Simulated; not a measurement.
Level of theory: DFT PBE, scalar-relativistic, plane waves, PAW. Settings: cutoff 420 eV, Γ-centred meshes spaced at most about 0.3 Å⁻¹, and about 0.25 Å⁻¹ or finer for metals (2π included), Gaussian smearing. No spin polarisation.

All energies are static (0 K, no zero-point motion).

Two forms of CdSb₃O were relaxed alike.

A.

```cif
data_structure
_symmetry_space_group_name_H-M 'Pm-3m'
_symmetry_Int_Tables_number 221
_cell_length_a 4.8555
_cell_length_b 4.8555
_cell_length_c 4.8555
_cell_angle_alpha 90.000
_cell_angle_beta 90.000
_cell_angle_gamma 90.000
_cell_volume 114.47
loop_
_atom_site_label
_atom_site_type_symbol
_atom_site_symmetry_multiplicity
_atom_site_Wyckoff_symbol
_atom_site_fract_x
_atom_site_fract_y
_atom_site_fract_z
_atom_site_occupancy
Cd1 Cd 1 a 0.00000 0.00000 0.00000 1
Sb1 Sb 3 c 0.00000 0.50000 0.50000 1
O1 O 1 b 0.50000 0.50000 0.50000 1
```

B.

```cif
data_structure
_symmetry_space_group_name_H-M 'R-3m:H'
_symmetry_Int_Tables_number 166
_cell_length_a 6.5250
_cell_length_b 6.5250
_cell_length_c 9.5344
_cell_angle_alpha 90.000
_cell_angle_beta 90.000
_cell_angle_gamma 120.000
_cell_volume 351.55
loop_
_atom_site_label
_atom_site_type_symbol
_atom_site_symmetry_multiplicity
_atom_site_Wyckoff_symbol
_atom_site_fract_x
_atom_site_fract_y
_atom_site_fract_z
_atom_site_occupancy
Cd1 Cd 3 a 0.00000 0.00000 0.00000 1
Sb1 Sb 9 e 0.16667 0.33333 0.33333 1
O1 O 3 b 0.33333 0.66667 0.16667 1
```

Question: Which would you expect to be lower, and how large is the difference?

Answer: B is lower, by 20 meV/atom. A has the antiperovskite type, space group Pm-3m (No. 221), 22.9 Å³/atom and no gap on its mesh; B has space group R-3m (No. 166), 23.4 Å³/atom and no gap. Counting Cd or Sb atoms around O (for each partner element, those within 1.25 times its shortest distance or 1.15 times the sum of covalent radii, where it is the nearest in units of that sum or under 1.3; the shortest distance is added where it is long for a bond), A has O 6 from 2.4 Å and B has O 6 from 2.5 Å. Even the lower one lies +0.03 eV/atom against the reference forms of the elements (uncorrected), a margin that errors in the energy of the gaseous reference can exceed. In A, Cd is surrounded by 12 Sb at 3.43 Å; Sb is surrounded by 2 O at 2.43 Å, 4 Cd at 3.43 Å and 8 Sb at 3.43 Å; O is surrounded by 6 Sb at 2.43 Å. In B, Cd is surrounded by 6 Sb at 3.26 Å and 6 Sb at 3.69 Å; Sb is surrounded by 2 O at 2.46 Å, 4 Sb at 3.26 Å, 2 Cd at 3.26 Å, 4 Sb at 3.69 Å and 2 Cd at 3.69 Å; around O lie 6 Sb at 2.46 Å. Both come from invented guesses. The lowest form computed isn't among them: it has space group P4/mmm (No. 123), 26.0 Å³/atom and lies 40 meV/atom below the best shown.

For metals, differences of a few meV/atom aren't resolved. Spin–orbit coupling, which can matter for Sb, is left out. Cells relaxed within their symmetry can be saddle points. Some types were kept out of the candidates beforehand, so the set may lack a known form.
